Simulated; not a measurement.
## PaTe (zincblende structure)

The computed numbers are results of PBEsol, scalar-relativistic (collinear spin) in a plane-wave PAW code at 420 eV, 8×8×8 k-mesh, Gaussian smearing of 0.05 eV. The datasets are the program's generated set soft_2.

```
CELL_PARAMETERS angstrom
0.00000 3.43339 3.43339
3.43339 0.00000 3.43339
3.43339 3.43339 0.00000
ATOMIC_POSITIONS crystal
Pa 0.00000 0.00000 0.00000
Te 0.25000 0.25000 0.25000
```

This is a trial structure: such lanthanide and actinide compounds mostly take the rock-salt structure.

Magnetic state: ferromagnetic, site spin moments Pa 1.40 μB.

The cell has space group F-43m (read at 0.01 Å). In it the stress is -0.02, -0.02, -0.02, 0.00, 0.00, 0.00 GPa and the largest force component 0.000 eV/Å. Each change below starts from this cell, without further relaxation. Stress is in GPa, positive in compression, in the order xx, yy, zz, yz, xz, xy; energies are counted from the cell above and are free energies with the smearing's entropy, which match forces and stress in a metal.

Question: What happens when atom 1 (Pa) is moved by 0.08 Å along x?

Answer: The energy changes by 20.3 meV per cell, and the force on it along the shift is -0.510 eV/Å (−F/u = 6.38 eV/Å²). Stress: 0.01, 0.15, 0.15, 2.13, 0.00, 0.00.
```tsv
atom	Fx (eV/Å)	Fy	Fz
Pa1	-0.510	0.000	0.000
Te2	0.510	0.000	0.000
```
In a harmonic crystal the energy would rise by −½F·u = ½ × 6.38 × 0.08² eV = 20.4 meV, which matches.

Question: What stress follows from an engineering strain of 3 % in yz, atoms carried along?

Answer: 0.09, 0.02, 0.02, -1.14, 0.00, 0.00 GPa; the energy changes by 8.6 meV per cell.
| atom | Fx (eV/Å) | Fy | Fz |
| --- | --- | --- | --- |
| Pa1 | 0.402 | 0.000 | 0.000 |
| Te2 | -0.402 | 0.000 | 0.000 |
The change of the stress over the strain gives a clamped-atom stiffness of about 38 GPa for this component.
In a harmonic crystal the energy would rise by V(½Cε² − σ₀ε), with σ₀ the stress of the unstrained cell, = 8.6 meV, which matches.

Spin–orbit coupling, which matters for such heavy elements, is left out. The run wasn't fully tested for a lower electronic state. Site moments are of spin, integrated over atomic spheres. No antiparallel order was tried.

Time and hardware: 3 timed runs behind this (inputs of 2 atoms) took 12 to 25 s of wall time each, on 4 threads of Arm Neoverse V2. Launch command: `dft run input.yaml --threads 4 --pin off --max-ram 4096MiB --backend cpu --events-out ev --progress --plain --runs-dir out`. The hosts were shared, and the program was a development build.
